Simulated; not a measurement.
## PbBrI (Janus 1T monolayer) from LDA to hybrids

All numbers come from a plane-wave code. The cell comes from a prototype generator: it can be a known phase or a hypothetical one. No magnetic order is allowed.

Structure: PbBrI as a Janus 1T monolayer, at its r2SCAN minimum. In-plane lattice: a = 4.538 Å, b = 4.538 Å, γ = 120.0°; thickness between the outer nuclei 3.51 Å. Pb has 3 Br at 3.07 Å and 3 I at 3.25 Å; Br has 3 Pb at 3.07 Å; I has 3 Pb at 3.25 Å.

```yaml
crystal:
  lattice:
    - [4.53751, 0.00000, 0.00000]
    - [-2.26876, 3.92960, 0.00000]
    - [0.00000, 0.00000, 30.49695]
  atoms:
    - { symbol: Pb, position: [0.00000, 0.00000, 0.29869] }
    - { symbol: Br, position: [0.33333, 0.66667, 0.35090] }
    - { symbol: I, position: [0.66667, 0.33333, 0.23575] }
```
Two periodic directions, a and b.

Relaxed lattice by functional, symmetry kept:
```tsv
functional	k mesh	a (Å)	thickness (Å)
PBE	6×6×1	4.577	3.52
r2SCAN	6×6×1	4.538	3.51
PBEsol	6×6×1	4.455	3.52
LDA	6×6×1	4.378	3.52
```

On this one geometry the levels give:

| level | k mesh | gap (eV) | kind | edges | least direct gap (eV) |
| --- | --- | --- | --- | --- | --- |
| LDA | 6×6×1 | 2.52 | indirect | K–Γ (0.58) → Γ | 2.84 |
| PBE | 6×6×1 | 2.71 | indirect | K–Γ (0.60) → Γ | 3.03 |
| PBE+SOC | 6×6×1 | 1.99 | indirect | K–Γ (0.58) → Γ | 2.15 |
| r2SCAN | 6×6×1 | 3.12 | indirect | K–Γ (0.58) → Γ | 3.45 |
| r2SCANh | 6×6×1 | 3.64 | indirect | K–Γ (0.58) → Γ | 3.98 |
| HSE06 | 6×6×1 | 3.50 | indirect | K–Γ (0.58) → Γ | 3.84 |
| PBE0 | 6×6×1 | 4.17 | indirect | K–Γ (0.58) → Γ | 4.51 |
| r2SCAN0 | 6×6×1 | 4.43 | indirect | K–Γ (0.58) → Γ | 4.78 |

PBE: smearing of 0.02 eV; the others have fixed occupations.
Wave cutoffs: 420 eV, 500 eV (r2SCAN, r2SCANh, r2SCAN0).
Points off the special ones are mesh points or PBE's searched band edges, reused at the other levels.

HSE06 gives an indirect gap of 3.50 eV, from K–Γ (0.58 of the way from K) to Γ; the least direct gap is 3.84 eV at Γ–M (0.10 of the way from Γ). Spin-orbit coupling changes the PBE gap by -0.714 eV, to 1.99 eV.

r2SCAN covers 53 % of the step from PBE to HSE06. Spin-orbit coupling moves the least or the direct gap by up to 0.88 eV, so it has to be included where a tenth of an eV counts. All these functionals give a gap of the same kind, indirect.

Only the levels marked +SOC include spin-orbit coupling.

For some runs the program warns that the potential is rough where the density is thin, which bears on empty states near the vacuum.

Cost: 12 timed runs behind this (inputs of 3 atoms) took 3.7 s to 7.2 min of wall time each (median 22 s), on 4 threads of Arm Neoverse V2. Of these: LDA single point, 3.7 s; r2SCAN single point, 9.6 s; PBEsol relaxation, 12 s; r2SCAN relaxation, 41 s; PBE0 single point, 5.8 min; r2SCAN0 single point, 7.2 min. Launch command: `dft run input.yaml --threads 4 --pin off --max-ram 5529MiB --backend cpu --events-out ev --progress --plain --runs-dir out`. Each time covers all that its run computed. The hosts were shared, and the program was a development build.
